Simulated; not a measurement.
An input and the part of its output that reports the observables at the nuclei.

The cell is an entry of the Crystallography Open Database (COD), relaxed with PBE at fixed cell and then changed (volume scaled by 0.94, ions relaxed).

```yaml
crystal:
  lattice:
    - [-3.3012051864, 3.3012051864, 3.3012051864]
    - [3.3012051864, -3.3012051864, 3.3012051864]
    - [3.3012051864, 3.3012051864, -3.3012051864]
  atoms:
    - { symbol: Zr, position: [0.25, 0.625, 0.375] }
    - { symbol: Zr, position: [0.375, 0.25, 0.625] }
    - { symbol: Zr, position: [0.75, 0.875, 0.125] }
    - { symbol: Zr, position: [0.125, 0.75, 0.875] }
    - { symbol: Zr, position: [0.625, 0.375, 0.25] }
    - { symbol: Zr, position: [0.875, 0.125, 0.75] }
    - { symbol: "N", position: [0.1374207936, 0.1374207936, 0.1374207936] }
    - { symbol: "N", position: [0.8625792064, 0.5, 0.0] }
    - { symbol: "N", position: [0.5, 0.0, 0.3625792064] }
    - { symbol: "N", position: [0.0, 0.8625792064, 0.5] }
    - { symbol: "N", position: [0.3625792064, 0.5, 0.0] }
    - { symbol: "N", position: [0.6374207936, 0.6374207936, 0.6374207936] }
    - { symbol: "N", position: [0.0, 0.3625792064, 0.5] }
    - { symbol: "N", position: [0.5, 0.0, 0.8625792064] }
kpoints:
  mp_grid: { grid: [6, 6, 6] }
scf:
  occupations: { method: fermi_dirac, width: 0.02 }
hamiltonian:
  xc: pbe
  pseudopotentials: { kind: paw }
output:
  forces: true
  stress: true
  populations: true
  efg:
    quadrupole_moments_barn: { Zr: -0.176, "N": 0.02044 }
    contact_densities: true
  write_density: true
  write_potential: true
  elf: true
  volumetric_format: npy
relax:
  f_tol: 0.02
  max_steps: 60
```

```sh
dft run input.yaml --threads 4 --pin off --max-ram 8192MiB --backend cpu --events-out ev --progress --plain --runs-dir out
```

The run relaxes the ions first, and the block belongs to the relaxed positions.

Of the output, the block on the nuclei alone is shown; the set-up, the SCF iterations, energies, forces and stress are cut. One atom of each set with nearly equal values is shown.

```
--- PAW observables at the nuclei: V_zz in 10²¹ V/m², potentials from the cell's mean, atoms counted from 1 ---
  atom   1  Zr V_zz =    +6.602830   η = 0.0000   by run symmetry: allowed   C_q = -28.0994 MHz
            electrostatic potential = -5932.461491 V   contact ρ = 490522.787107 e/Å³
  atom   7  N  V_zz =    +0.303500   η = 0.0000   by run symmetry: allowed   C_q = +0.1500 MHz
            electrostatic potential = -525.710248 V   contact ρ = 1415.297866 e/Å³
```

The relaxation (4 steps) took 19 s of wall time (66 s of CPU time) and 0.73 GiB at its peak, on 4 threads of Intel Xeon Platinum 8259CL CPU @ 2.50GHz (Skylake/Cascade Lake) (x86_64; 16 cores open to the job, memory cap 8.0 GiB, no GPU), a shared host with a load of 0.6 a core.

Without spin–orbit coupling (the program notes it for Zr) the gradients can shift by some per cent, and by up to a factor of two, as the program warns. With a gap of 0.9 eV on this mesh, small gradients can still move by 0.1 × 10²¹ V/m² or more as the k-mesh gets denser. At this changed cell the PBE pressure is 21 GPa.
